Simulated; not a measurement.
# Notes on LaCuSeO

```
CELL_PARAMETERS angstrom
4.25131 -0.01486 -0.20629
-0.01486 4.20322 -0.04872
-0.44622 -0.10539 8.55125
ATOMIC_POSITIONS crystal
Cu 0.22702 0.78906 0.50007
Cu 0.75863 0.23937 0.49937
La 0.23343 0.25553 0.14714
La 0.75870 0.72727 0.85352
Se 0.24119 0.26381 0.67385
Se 0.74515 0.75161 0.32498
O 0.24708 0.75873 0.01038
O 0.73226 0.26768 0.00076
```

Single point with r2SCAN, with U_eff = 6.76 eV on Cu d (all-electron-ortho-atomic projectors), collinear spin. Cutoff 500 eV, PAW datasets, 4×4×2 (shifted by 0.5, 0.5, 0 steps) k mesh, methfessel-paxton filling (width 0.029 eV).

The state carries no moments; the state need not be the lowest.

(1) Which atom feels the largest force, and which way?

(2) Is the cell too large or too small?

(3) How is the charge shared?

(4) Which orbitals make up the band edges?

(5) Metal or insulator? Give the gap.

Origin: a strained cell with displaced atoms, so it need not be a known compound. Caveats: the input typed no starting moments; an odd or shifted mesh can miss the band edges, so this level's true gap may be smaller; atoms or cell far from equilibrium.

## Answers

(1) The largest is on La4: 1.68 eV/Å, components (-0.59, 0.45, 1.51). It makes 73° with the line to a nearest neighbour, O8 at 2.34 Å.

(2) The pressure is -4.0 GPa (compression positive), so with the atoms held at these fractions the cell would first shrink; the forces are large, so a full relaxation may end otherwise. The principal stresses -9.4, -5.9, 3.2 GPa differ, so its shape would change too.

(3) Bader charges in e: La +2.06, Cu +0.28, Se -1.00, O -1.34. In the mean La gives up most and O takes most.

(4) Within 0.7 eV of the edges, the states project mainly on Se p (65 %) and Cu d (16 %) below the gap and on La f (36 %) and La d (31 %) above it.

(5) The gap on the k mesh is 2.94 eV; the mesh may miss the band edges, so the true gap of this level can be smaller.

Run time: the run behind this (8 atoms in its input) took 1.7 min on one thread (processor not recorded). The program was a development build.
